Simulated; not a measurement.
Structure search for Sc₃B₂P

These are results of DFT PBE, scalar-relativistic, plane waves, PAW, not measurements. All cells share a 420 eV cutoff and Γ-centred k meshes spaced at most about 0.3 Å⁻¹ (about 0.25 or finer for metals, 2π included). Cells run with spin keep no moment; the others have no spin polarisation.

Energies over the elements count from the elements' standard structures at the same level, with no fitted energy shifts. The references include black phosphorus.

All energies are static (0 K, no zero-point motion). Only the structures computed here compete, so a lower one can exist. The reference form of P is held partly by dispersion forces, which this level lacks.

Invented guesses were relaxed alike, and ends that match in structure were merged. ΔE counts from the first row. Coordination counts B or P atoms around Sc (for each partner element, those within 1.25 times its shortest distance or 1.15 times the sum of covalent radii, where it is the nearest in units of that sum or under 1.3; a plus sign parts groups by distance over the sum of covalent radii; a slash parts the counts of unlike sites). The ends were matched against large subsets of the Crystallography Open Database and the Materials Project, so a missing match doesn't prove that a structure is unreported.

```
#           reached from  type and space group  atoms  Å³/atom  coordination  ΔE (meV/atom)  gap on mesh (eV)  in databases
1   Hf2Al3Cu type (R-3m)        R-3m (No. 166)      6     17.9      Sc 2+2+4              0              0.00      no match
2            random cell      P4/mmm (No. 123)      6     18.6      Sc 2/2+4            119              0.00      no match
3  HoB2Rh3 type (P6/mmm)      P6/mmm (No. 191)      6     17.8        Sc 4+4            257              0.00      no match
4            random cell      P4/mmm (No. 123)      6     18.9        Sc 2/5            468              0.00      no match
5            random cell      P4/mmm (No. 123)      6     27.7          Sc 2           1122              0.00      no match
6            random cell      P4/mmm (No. 123)      6     20.0      Sc 2/2+4           1238              0.00      no match
```

The lowest: Space group R-3m (No. 166), trigonal, a = 6.430 Å, c = 9.021 Å. Sc is surrounded by 2 P at 2.39 Å, 2 B at 2.87 Å, 4 Sc at 3.22 Å and 4 B at 3.32 Å; B has 1 B at 1.63 Å; around P lie 6 Sc at 2.39 Å. Its energy over the elements is −0.13 eV/atom. A negative formation energy is needed for stability but isn't enough: competing phases decide. An observed structure of this formula, if there is one, may be missing.

```cif
data_structure
_symmetry_space_group_name_H-M 'R-3m:H'
_symmetry_Int_Tables_number 166
_cell_length_a 6.4300
_cell_length_b 6.4300
_cell_length_c 9.0205
_cell_angle_alpha 90.000
_cell_angle_beta 90.000
_cell_angle_gamma 120.000
_cell_volume 322.99
loop_
_atom_site_label
_atom_site_type_symbol
_atom_site_symmetry_multiplicity
_atom_site_Wyckoff_symbol
_atom_site_fract_x
_atom_site_fract_y
_atom_site_fract_z
_atom_site_occupancy
Sc1 Sc 9 e 0.00000 0.50000 0.00000 1
B1 B 6 c 0.33333 0.66667 0.75676 1
P1 P 3 b 0.33333 0.66667 0.16667 1
```

The second: Space group P4/mmm (No. 123), tetragonal, a = 4.705 Å, c = 5.037 Å. Sc on a site of symmetry 4/mmm is surrounded by 2 P at 2.52 Å; Sc on a site of symmetry mmm is surrounded by 2 P at 2.35 Å and 4 B at 2.92 Å; B has 1 B at 1.59 Å; P is surrounded by 4 Sc at 2.35 Å and 2 Sc at 2.52 Å. Counting B or P atoms around Sc, the first has Sc 2+2+4 and the second has Sc 2/2+4. The first and the second both hold B–B pairs. Cells relaxed within their symmetry can be saddle points.

```
Sc B P
1.0
     4.70490    0.00000    0.00000
     0.00000    4.70490    0.00000
     0.00000    0.00000    5.03658
Sc B P
3 2 1
Direct
  0.00000 0.00000 0.00000
  0.00000 0.50000 0.50000
  0.50000 0.00000 0.50000
  0.50000 0.50000 0.84263
  0.50000 0.50000 0.15737
  0.00000 0.00000 0.50000
```

Some candidate types were left out of the draw beforehand, so a known form may be missing.
